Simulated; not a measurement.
Theory: DFT PBE, scalar-relativistic, plane waves, PAW. All cells share a 420 eV cutoff and Γ-centred k meshes spaced about 0.3 Å⁻¹ or finer (0.25 for metals, 2π included). No spin polarisation.

Structures of Si₆Ru, relaxed with PBE:

A.

```
Si Ru
1.0
     2.11792   -5.14761    0.00000
     2.11792    5.14761    0.00000
     0.00000    0.00000    5.57123
Si Ru
6 1
Direct
  0.18266 0.81734 0.78302
  0.81734 0.18266 0.78302
  0.81734 0.18266 0.21698
  0.18266 0.81734 0.21698
  0.37647 0.62353 0.50000
  0.62353 0.37647 0.50000
  0.00000 0.00000 0.50000
```

B.

```
Si Ru
1.0
     3.80137    0.00000    0.00000
     0.00000    3.80137    0.00000
     0.00000    0.00000    7.77241
Si Ru
6 1
Direct
  0.00000 0.50000 0.50000
  0.50000 0.00000 0.50000
  0.00000 0.50000 0.80823
  0.50000 0.00000 0.80823
  0.00000 0.50000 0.19177
  0.50000 0.00000 0.19177
  0.00000 0.00000 0.00000
```

C.

```
Si Ru
1.0
     0.00000    5.22994    2.74565
     3.62717    0.00000    2.74565
     3.62717    5.22994    0.00000
Si Ru
6 1
Cartesian
  2.2991 1.3196 1.7899
  1.3281 3.9104 1.7899
  4.9552 6.5495 4.5355
  5.9263 9.1403 4.5355
  3.6272 6.9445 2.4848
  3.6272 3.5154 2.4848
  3.6272 5.2299 0.7067
```

With PBE the energies per atom relative to A are: B +64 meV, C +116 meV.

**Question.** Does r2SCAN, as single points on these cells at 500 eV, keep the order?

**Answer.** The order stays A < B < C.

| cell | group | coarse PBE screen (meV/atom, to 10) | PBE, fine mesh (meV/atom) | r2SCAN at the PBE cell (meV/atom) | r2SCAN pressure (GPa) | gap PBE (eV) | gap r2SCAN (eV) |
| --- | --- | --- | --- | --- | --- | --- | --- |
| A | Cmmm | 0 | 0 | 0 | -2.7 | 0.00 | 0.00 |
| B | P4/mmm | 80 | 64 | 59 | -1.9 | 0.00 | 0.00 |
| C | Fmm2 | 120 | 116 | 147 | -2.6 | 0.00 | 0.00 |

Energies count from A, gaps are read on the mesh, and pressure is positive in compression.

Trial moments fell under 0.15 μB along the way in Cmmm, P4/mmm and Fmm2; another start might hold them. With atoms moved at random, B (by 87 meV/atom) fell into a lower structure. A and C had no clear such test and can be saddle points.

Wall times with 7 atoms in the input, where recorded: PBE single point (3 runs), 9.4 to 23 s each; r2SCAN single point (3 runs), 20 to 53 s each; PBE cell relaxation (3 runs), 55 s to 3.7 min each. They ran on one thread of AMD EPYC 7R43 (Zen 3). Launch command: `dft run input.yaml --threads 1 --pin off --max-ram 2560MiB --backend cpu --events-out ev --progress --plain --runs-dir out`. The times give a sense of scale, and aren't a controlled comparison. The hosts were shared, so the times are rough. The program was a development build.
